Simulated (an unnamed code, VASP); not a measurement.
# HfS2: VASP beside the unnamed code

```xyz
3
Lattice="3.6184 0.0000 0.0000 -1.8092 3.1337 0.0000 0.0000 0.0000 32.0000" Properties=species:S:1:pos:R:3 pbc="T T T"
Hf    0.0000    0.0000   16.0000
S     0.0000    2.0891   17.4555
S     1.8092    1.0446   14.5445
```

The cell was built by a generator and needn't be a form met in nature.

Alike in both runs: functional PBE; dispersion D3(BJ); k mesh 9 × 9 × 1; occupations gaussian, width 0.02 eV; no spin polarisation.

The unnamed code relaxed the structure, and its values are those at the end. VASP's run is a single point on that final structure, the one shown.

```csv
,VASP,unnamed code
version,VASP 6.6.1,unnamed code
potentials or method,"VASP PAW PBE potentials, release 64 (Hf_pv, S)","scalar-relativistic, plane waves, PAW"
plane-wave cutoff (eV),520,420
valence electrons in the cell,22,38
```

```tsv
	VASP	unnamed code	unnamed code less VASP
gap on the k mesh at the Fermi level (eV)	1.25	1.23	-0.016
least direct gap on the mesh (eV)	2.08	2.06	-0.021
rms of the force components (eV/Å)	0.033	0.001	-0.0319
```

The two sets of potentials don't hold the same shells in valence.

Caveats: spin-orbit coupling is left out, which moves the levels of the heavy elements.
